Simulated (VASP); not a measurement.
# HfS2 in VASP: a series of runs

One slab, HfS2, is run at these levels: PBE+D3(BJ); tasks: single point.

Everything below comes from runs of VASP 6.6.1. Logs are shortened: lines on timing, memory, paths and dates and some standing lists are left out, and cuts for length are marked.

## 1. The structure

The cell holds a slab with vacuum, 3 atoms: a = 3.622 Å, b = 3.622 Å, c = 32.000 Å, α = 90.00°, β = 90.00°, γ = 120.00°.

The cell was built by a generator and needn't be a form met in nature.

## 2. Single point, PBE+D3(BJ) (the lower layer alone in the bilayer's cell)

The input, INCAR:

```
  PREC = Accurate
  ENCUT = 520
  EDIFF = 1E-6
  ISMEAR = 0
  SIGMA = 0.05
  LREAL = F
  LASPH = T
  NELM = 100
  ALGO = Fast
  ISIF = 2
  LWAVE = F
  LCHARG = F
  LDIPOL = T
  IDIPOL = 3
  DIPOL = 0.5 0.5 0.255
  GGA = PE
  IVDW = 12
  NBANDS = 18
```

The input, KPOINTS:

```
regular mesh
0
Gamma
  9 9 1
```

The input, POSCAR:

```
HfS2
1.0
    3.6183552003      0.0000000000      0.0000000000
   -1.8091776001      3.1335875233      0.0000000000
    0.0000000000      0.0000000000     23.3218282340
Hf S
1 2
Direct
    0.0000000000      0.0000000000      0.2553597856
    0.3333333333      0.6666666667      0.3177672883
    0.6666666667      0.3333333333      0.1929522829
```

Potentials or basis: VASP PAW PBE potentials, release 64 (Hf_pv, S).

Command:

```sh
$ cat potpaw_PBE.64/Hf_pv/POTCAR potpaw_PBE.64/S/POTCAR > POTCAR
$ mpirun -np 1 vasp_std > vasp.out
```

OUTCAR:

```text
PREC = Accurate
   ENCUT = 520
   EDIFF = 1E-6
   ISMEAR = 0
   LREAL = F
   LASPH = T
   NELM = 100
   ISIF = 2
   GGA = PE
   IVDW = 12
 IVDW          = 12

 ion  position               nearest neighbor table
   1  0.000  0.000  0.255-   2 2.55   3 2.55   2 2.55   3 2.55   3 2.55   2 2.55
   2  0.333  0.667  0.318-   1 2.55   1 2.55   1 2.55
   3  0.667  0.333  0.193-   1 2.55   1 2.55   1 2.55

  LATTYP: Found a hexagonal cell.
 ALAT       =     3.6183552003
 C/A-ratio  =     6.4454225589

  Lattice vectors:

 A1 = (   3.6183552003,   0.0000000000,   0.0000000000)
 A2 = (  -1.8091776001,   3.1335875233,   0.0000000000)
 A3 = (   0.0000000000,   0.0000000000,  23.3218282340)

Analysis of symmetry for initial positions (statically):
=====================================================================
 Subroutine PRICEL returns:
 Original cell was already a primitive cell.

 Routine SETGRP: Setting up the symmetry group for a
 hexagonal supercell.

 Subroutine GETGRP returns: Found 12 space group operations
 (whereof  6 operations were pure point group operations)
 out of a pool of 24 trial point group operations.

The static configuration has the point symmetry C_3v.
 The point group associated with its full space group is D_3d.

Analysis of symmetry for dynamics (positions and initial velocities):
=====================================================================
 Subroutine PRICEL returns:
 Original cell was already a primitive cell.

 Routine SETGRP: Setting up the symmetry group for a
 hexagonal supercell.

 Subroutine GETGRP returns: Found 12 space group operations
 (whereof  6 operations were pure point group operations)
 out of a pool of 24 trial point group operations.

The dynamic configuration has the point symmetry C_3v.
 The point group associated with its full space group is D_3d.

 Subroutine INISYM returns: Found 12 space group operations
 (whereof  6 operations are pure point group operations),
 and found     1 'primitive' translations

----------------------------------------------------------------------------------------

                                     Primitive cell

  volume of cell :     264.4330

  direct lattice vectors                    reciprocal lattice vectors
     3.618355200  0.000000000  0.000000000     0.276368666  0.159561524  0.000000000
    -1.809177600  3.133587523  0.000000000     0.000000000  0.319123047  0.000000000
[... 82 lines left out ...]
   POTIM  = 0.5000    time-step for ionic-motion
   TEBEG  =    0.0;   TEEND  =   0.0 temperature during run
   PSTRESS=    0.0 pullay stress
   NELECT =      22.0000    total number of electrons
   NUPDOWN=      -1.0000    fix difference up-down
   EMIN   =  10.00;   EMAX   =-10.00  energy-range for DOS
   EFERMI =   0.00;   METHOD = LEGACY
   ISMEAR =     0;   SIGMA  =   0.05  broadening in eV -4-tet -1-fermi 0-gaus
   EFERMI_NEDOS =   21; number of points for ismear=-14 and -15
   IALGO  =     68    algorithm
   IMIX   =      4    mixing-type and parameters
     AMIX     =   0.40;   BMIX     =  1.00
     AMIX_MAG =   1.60;   BMIX_MAG =  1.00
  volume/ion in A,a.u.               =      88.14       594.83
  Fermi-wavevector in a.u.,A,eV,Ry     =   0.714678  1.350546  6.949378  0.510765
  Thomas-Fermi vector in A             =   1.802641
   LORBIT       =      0    0 simple, 1 ext, 2 COOP (PROOUT), +10 PAW based schemes
   GGA     = PE    functional components
   LHFCALC =     F    Hartree Fock is set to
   AEXX    =    0.0000 exact exchange contribution
   IVDW    =    12    specifies the selected vdW correction
   LEPSILON=     F    determine dielectric tensor
   LRPA    =     F    only Hartree local field effects (RPA)
 non-spin polarized calculation
 RMM-DIIS sequential band-by-band and
 Gauss-broadening in eV      SIGMA  =   0.05
  energy-cutoff  :      520.00
  volume of cell :      264.43
 maximum number of plane-waves:      7148
 NGX is ok and might be reduce to    28
   NGX = 13   NGY = 13   NGZ = 87

 dipolmoment           0.000000      0.000000     -0.000014 electrons x Angstroem

 number of electron      22.0000000 magnetization

 dipolmoment           0.000000      0.000000      0.000002 electrons x Angstroem

 Free energy of the ion-electron system (eV)
  ---------------------------------------------------
  ext. energy  EPLUGINS =         0.00000000
  ---------------------------------------------------
  free energy    TOTEN  =       -22.91974917 eV

  energy without entropy =      -22.91974917  energy(sigma->0) =      -22.91974917

 E-fermi :  -3.5955     XC(G=0):  -2.8649

 val. band max:       -3.9335349968   @ k =   0.0000   0.0000   0.0000
 cond. band min:      -2.6869188100   @ k =   0.4444   0.0000   0.0000
 fundamental gap:      1.2466161868
 Fermi energy:        -3.5954874391

 k-point     1 :       0.0000    0.0000    0.0000
  band No.  band energies     occupation
      1     -34.5891      2.00000
      2     -34.4770      2.00000
      3     -34.4770      2.00000
      4     -16.7812      2.00000
      5     -15.3946      2.00000
      6      -8.0470      2.00000
[... 229 lines left out ...]
      5     -15.3135      2.00000
      6      -7.6719      2.00000
[... 10 lines left out ...]
     17       4.0154      0.00000
     18       5.2250      0.00000

------------------------ aborting loop because EDIFF is reached ----------------------------------------

 vacuum level on the upper side and lower side of the slab       (xc-potential included)        -0.007        -0.007

 Edisp (eV)   -0.68559

 E8    (eV) :    -0.3147

  FORCE on cell =-STRESS in cart. coord.  units (eV):
  Direction    XX          YY          ZZ          XY          YZ          ZX
  --------------------------------------------------------------------------------------
  -------------------------------------------------------------------------------------
  Total      -0.26493    -0.26493    -0.21924    -0.00000     0.00000     0.00000
  in kB      -1.60521    -1.60521    -1.32837    -0.00000     0.00000     0.00000
  external pressure =       -1.51 kB  Pullay stress =        0.00 kB

 VOLUME and BASIS-vectors are now :
 -----------------------------------------------------------------------------
  energy-cutoff  :      520.00
  volume of cell :      264.43
      direct lattice vectors                 reciprocal lattice vectors
     3.618355200  0.000000000  0.000000000     0.276368666  0.159561524  0.000000000
    -1.809177600  3.133587523  0.000000000     0.000000000  0.319123047  0.000000000
     0.000000000  0.000000000 23.321828234     0.000000000  0.000000000  0.042878285

 POSITION                                       TOTAL-FORCE (eV/Angst)
 -----------------------------------------------------------------------------------
      0.00000      0.00000      5.95546         0.000000      0.000000      0.000000
     -0.00000      2.08906      7.41091         0.000000      0.000000     -0.067952
      1.80918      1.04453      4.50000        -0.000000     -0.000000      0.067952
 -----------------------------------------------------------------------------------
    total drift:                                0.000000      0.000000      0.000029

  FREE ENERGIE OF THE ION-ELECTRON SYSTEM (eV)
  ---------------------------------------------------
  free  energy   TOTEN  =       -23.6053435704 eV

  energy  without entropy=      -23.6053435704  energy(sigma->0) =      -23.60534357

 vacuum level on the upper side and lower side of the slab         2.404         2.404
```

stdout:

```text
POSCAR found type information on POSCAR HfS
 POSCAR found :  2 types and       3 ions
 scaLAPACK will be used
 LDA part: xc-table for (Slater+PW92), standard interpolation
 POSCAR, INCAR and KPOINTS ok, starting setup
 FFT: planning ... GRIDC
 FFT: planning ... GRID_SOFT
 FFT: planning ... GRID
 WAVECAR not read
 entering main loop
```

It took 1.7 min on 1 thread of Intel Xeon Platinum 8259CL at 2.50GHz (Skylake/Cascade Lake), shared host; peak memory 0.39 GiB.

Results:

```
Free energy                : -23.6053 eV
Largest force              : 0.068 eV/Å
Band gap on the k mesh     : 1.25 eV, indirect (least direct gap 2.08 eV)
Dispersion energy per atom : -0.229 eV
```

Forces on the atoms (eV/Å):
```
Hf   0.000  0.000  0.000
S    0.000  0.000 -0.068
S    0.000  0.000  0.068
```

Levels at points of the mesh, in eV from the valence-band top:
| k point | band 8 | band 9 | band 10 | band 11 | band 12 | band 13 | band 14 | band 15 |
| --- | --- | --- | --- | --- | --- | --- | --- | --- |
| (0.00, 0.00, 0.00) | -2.59 | -0.93 | 0.00 | 0.00 | 2.08 | 2.08 | 2.77 | 5.33 |

Caveat: spin-orbit coupling is left out, which moves the levels of the heavy elements.

## 3. Single point, PBE+D3(BJ)

The input, INCAR:

```
ALGO = Fast
DIPOL = 0.5 0.5 0.500
EDIFF = 1E-6
ENCUT = 520
GGA = PE
IDIPOL = 3
ISIF = 2
ISMEAR = 0
IVDW = 12
LASPH = True
LCHARG = False
LDIPOL = True
LREAL = False
LWAVE = False
NBANDS = 18
NELM = 60
PREC = Accurate
SIGMA = 0.1
```

The input, KPOINTS:

```
k-points
0
Gamma
  6 6 1
```

The input, POSCAR:

```
HfS2
1.0
    3.6223250722      0.0000000000      0.0000000000
   -1.8111625361      3.1370255333      0.0000000000
    0.0000000000      0.0000000000     32.0000000000
Hf S
1 2
Direct
    0.0000000000      0.0000000000      0.5000000000
    0.3333333333      0.6666666667      0.5453999201
    0.6666666667      0.3333333333      0.4546000799
```

Potentials or basis: VASP PAW PBE potentials, release 64 (Hf_pv, S).

Command:

```sh
$ cat potpaw_PBE.64/Hf_pv/POTCAR potpaw_PBE.64/S/POTCAR > POTCAR
$ mpirun -np 1 vasp_std > vasp.out
```

OUTCAR:

```text
EDIFF = 1E-6
   ENCUT = 520
   GGA = PE
   ISIF = 2
   ISMEAR = 0
   IVDW = 12
   LASPH = True
   LREAL = False
   NELM = 60
   PREC = Accurate
 IVDW          = 12

 ion  position               nearest neighbor table
   1  0.000  0.000  0.500-   2 2.55   3 2.55   3 2.55   2 2.55   3 2.55   2 2.55
   2  0.333  0.667  0.545-   1 2.55   1 2.55   1 2.55
   3  0.667  0.333  0.455-   1 2.55   1 2.55   1 2.55

  LATTYP: Found a hexagonal cell.
 ALAT       =     3.6223250722
 C/A-ratio  =     8.8341049912

  Lattice vectors:

 A1 = (   3.6223250722,   0.0000000000,   0.0000000000)
[... 330 lines left out ...]
  --------------------------------------------------------------------------------------
  -------------------------------------------------------------------------------------
  Total      -0.26448    -0.26448    -0.21092    -0.00000     0.00000     0.00000
  in kB      -1.16532    -1.16532    -0.92933    -0.00000     0.00000     0.00000
  external pressure =       -1.09 kB  Pullay stress =        0.00 kB

 VOLUME and BASIS-vectors are now :
 -----------------------------------------------------------------------------
  energy-cutoff  :      520.00
  volume of cell :      363.63
      direct lattice vectors                 reciprocal lattice vectors
     3.622325072  0.000000000  0.000000000     0.276065781  0.159386653  0.000000000
    -1.811162536  3.137025533  0.000000000     0.000000000  0.318773306  0.000000000
     0.000000000  0.000000000 32.000000000     0.000000000  0.000000000  0.031250000

 POSITION                                       TOTAL-FORCE (eV/Angst)
 -----------------------------------------------------------------------------------
      0.00000      0.00000     16.00000        -0.000000      0.000000      0.000000
     -0.00000      2.09135     17.45280        -0.000000      0.000000     -0.065616
      1.81116      1.04568     14.54720         0.000000     -0.000000      0.065616
 -----------------------------------------------------------------------------------
    total drift:                                0.000000      0.000000     -0.000000

  FREE ENERGIE OF THE ION-ELECTRON SYSTEM (eV)
  ---------------------------------------------------
  free  energy   TOTEN  =       -23.5939566181 eV

  energy  without entropy=      -23.5939566181  energy(sigma->0) =      -23.59395662

 vacuum level on the upper side and lower side of the slab         1.749         1.749
```

Wall time 1.7 min (1 thread of Intel Xeon Platinum 8259CL at 2.50GHz (Skylake/Cascade Lake), shared host); peak memory 0.46 GiB.

What came out:

| Property | Result |
| --- | --- |
| Free energy | -23.5940 eV |
| Largest force | 0.066 eV/Å |
| Band gap on the k mesh | 1.24 eV, indirect (least direct gap 2.07 eV) |
| Dispersion energy per atom | -0.228 eV |

Forces in eV/Å, atoms in the order of the input:
```
Hf   0.000  0.000  0.000
S    0.000  0.000 -0.066
S    0.000  0.000  0.066
```

Levels at points of the mesh, in eV from the valence-band top:
| k point | band 9 | band 10 | band 11 | band 12 | band 13 | band 14 |
| --- | --- | --- | --- | --- | --- | --- |
| (0.00, 0.00, 0.00) | -0.91 | 0.00 | 0.00 | 2.07 | 2.07 | 2.78 |
| (0.50, 0.00, 0.00) | -2.31 | -1.31 | -1.04 | 1.24 | 4.16 | 4.24 |

Caveat: spin-orbit coupling is left out, which moves the levels of the heavy elements. As with any semilocal functional, this PBE gap is likely too small.
